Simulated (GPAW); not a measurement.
A run of GPAW 26.7.0 is set up as follows.

run.py

```python
from ase.dft.bandgap import bandgap
from ase.io import read, write
from ase.units import GPa
from gpaw import GPAW, PW

atoms = read('POSCAR')
atoms.set_initial_magnetic_moments([2.0, -1.0, 0.0, 0.0])

calc = GPAW(mode=PW(600),
            xc='PBE',
            kpts={'size': (4, 4, 6), 'gamma': True},
            occupations={'name': 'methfessel-paxton', 'order': 0, 'width': 0.05},
            setups={'V': ':d,2.0'},
            nbands=35,
            convergence={'density': 1e-05, 'energy': 1e-05},
            maxiter=150,
            txt='gpaw.txt')
atoms.calc = calc
energy = atoms.get_potential_energy()
forces = atoms.get_forces()
stress = atoms.get_stress()
calc.write('gs.gpw')
write('result.traj', atoms)
print(f'Energy: {energy:.6f} eV')
print('Forces (eV/A):')
print(forces.round(4))
print('Stress (GPa):', (stress / GPa).round(3))
print('Moments:', calc.get_magnetic_moments().round(3))
print('Fermi level:', round(calc.get_fermi_level(), 4), 'eV')
print(f'Gap: {bandgap(calc)[0]:.4f} eV, direct: {bandgap(calc, direct=True)[0]:.4f} eV')
```

File POSCAR:

```
VSe
1.0
    3.3195141700      3.3195141700      0.0000000000
   -3.3195141700      3.3195141700      0.0000000000
    0.0000000000      0.0000000000      3.3195141700
V Se
2 2
Direct
    0.0000000000      0.0000000000      0.0000000000
    0.5000000000      0.5000000000      0.0000000000
    0.5000000000      0.0000000000      0.5000000000
    0.0000000000      0.5000000000      0.5000000000
```

Potentials or basis: GPAW PAW data sets (gpaw-data 1.2.1), pw.

Run with:

```sh
$ OMP_NUM_THREADS=1 python run.py
```

Task: Predict the site moments.

Result: V +2.55, -2.55; Se +0.00 μB.

Task: Estimate the net moment.

Result: 0.00 μB per cell.

Stress tensor (GPa, compression positive):
```
-2.35  0.00  0.00
 0.00 -2.35  0.00
 0.00  0.00 -4.47
```

The state reached can hang on the start; a lower one may exist.

Timing: the PBE+U single point behind this (4 atoms in its input) needed 4.9 min of wall time on one thread of Intel Xeon at 2.5 GHz (Skylake/Cascade Lake). The host was shared with other jobs.
